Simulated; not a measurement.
# Structure search for Al₃Si₂N₃

All numbers below come from DFT PBE, scalar-relativistic, plane waves, PAW. Settings: cutoff 420 eV, Γ-centred meshes spaced at most about 0.3 Å⁻¹, and about 0.25 Å⁻¹ or finer for metals (2π included), Gaussian smearing. No spin polarisation.

The zero of energy is the elements' standard structures at the same level (N₂ as a molecule); no fitted shifts are applied.

All energies are static (0 K, no zero-point motion). Larger cells and other orderings weren't all tried, so the list isn't exhaustive.

Invented guesses were relaxed alike, and ends that match in structure were merged. ΔE counts from the first row. Coordination counts N atoms around Al and Si (those within 1.25 times the shortest such distance or 1.15 times the sum of covalent radii; the shortest distance is added where it is long for a bond; a slash parts the counts of unlike sites). The ends were matched against large subsets of the Crystallography Open Database and the Materials Project, so a missing match doesn't prove that a structure is unreported.

```tsv
#	reached from	type and space group	atoms	Å³/atom	coordination	ΔE (meV/atom)	gap on mesh (eV)	in databases
1	a cell proposed by chemical analogy	P3m1 (No. 156)	8	12.6	Al 3/4, Si 1/6 from 3.6 Å	0	0.00	no match
2	a cell proposed by chemical analogy	Pmm2 (No. 25)	8	12.6	Al 2/4, Si 2/8 from 3.4 Å	59	0.00	no match
3	a cell proposed by chemical analogy	Pmm2 (No. 25)	8	12.5	Al 3/4, Si 2/10 from 3.4 Å	114	0.00	no match
```

The lowest: Space group P3m1 (No. 156), trigonal, a = 3.237 Å, c = 11.121 Å. Around Al on its first site lie 4 N at 1.90–1.95 Å; Al on its second site has 3 N at 1.96 Å and 1 Si at 2.50 Å; Al on its third site has 4 N at 1.90–1.96 Å; Si on its first site is surrounded by 3 Si at 2.25 Å and 1 Al at 2.50 Å; N on its first site has 1 Si at 1.84 Å and 3 Al at 1.95 Å; 3 more sites not described. Its energy over the elements is −0.74 eV/atom. Whether it is stable depends on the other phases of the system, which aren't compared here. An observed structure of this formula, if there is one, may be missing.

Space group P3m1 (No. 156). a = 3.237 Å, b = 3.237 Å, c = 11.121 Å, α = 90.00°, β = 90.00°, γ = 120.00°
| atom | site | symmetry | x | y | z |
| --- | --- | --- | --- | --- | --- |
| Al | 1b | 3m. | 0.3333 | 0.6667 | 0.5132 |
| Al | 1b | 3m. | 0.3333 | 0.6667 | 0.9610 |
| Al | 1c | 3m. | 0.6667 | 0.3333 | 0.7371 |
| Si | 1b | 3m. | 0.3333 | 0.6667 | 0.1857 |
| Si | 1c | 3m. | 0.6667 | 0.3333 | 0.2977 |
| N | 1c | 3m. | 0.6667 | 0.3333 | 0.4632 |
| N | 1c | 3m. | 0.6667 | 0.3333 | 0.9081 |
| N | 1b | 3m. | 0.3333 | 0.6667 | 0.6839 |

The second: Space group Pmm2 (No. 25), orthorhombic, a = 3.111 Å, b = 3.368 Å, c = 9.621 Å. Al on its first site is surrounded by 2 N at 1.94 Å and 2 Si at 2.47 Å; Al on its second site has 4 N at 1.89–1.98 Å; Si on its first site is surrounded by 2 N at 1.87 Å and 2 Si at 2.25 Å; around N on its first site lie 4 Al at 1.89–1.94 Å; 4 more sites not described. The shortest distance is 1.84 Å (Si–N) in the first and 1.87 Å (Si–N) in the second. The first holds Si–Si nets (shortest 2.25 Å); the second holds Si–Si chains (shortest 2.25 Å). Cells relaxed within their symmetry can be saddle points.

```cif
data_structure
_symmetry_space_group_name_H-M 'Pmm2'
_symmetry_Int_Tables_number 25
_cell_length_a 3.1107
_cell_length_b 3.3685
_cell_length_c 9.6208
_cell_angle_alpha 90.000
_cell_angle_beta 90.000
_cell_angle_gamma 90.000
_cell_volume 100.81
loop_
_atom_site_label
_atom_site_type_symbol
_atom_site_symmetry_multiplicity
_atom_site_Wyckoff_symbol
_atom_site_fract_x
_atom_site_fract_y
_atom_site_fract_z
_atom_site_occupancy
Al1 Al 1 d 0.50000 0.50000 0.69375 1
Al2 Al 1 a 0.00000 0.00000 0.48196 1
Al3 Al 1 d 0.50000 0.50000 0.26064 1
Si1 Si 1 a 0.00000 0.00000 0.04747 1
Si2 Si 1 b 0.00000 0.50000 0.89297 1
N1 N 1 c 0.50000 0.00000 0.59401 1
N2 N 1 b 0.00000 0.50000 0.37407 1
N3 N 1 c 0.50000 0.00000 0.15512 1
```

Some candidate types were left out of the draw beforehand, so a known form may be missing.
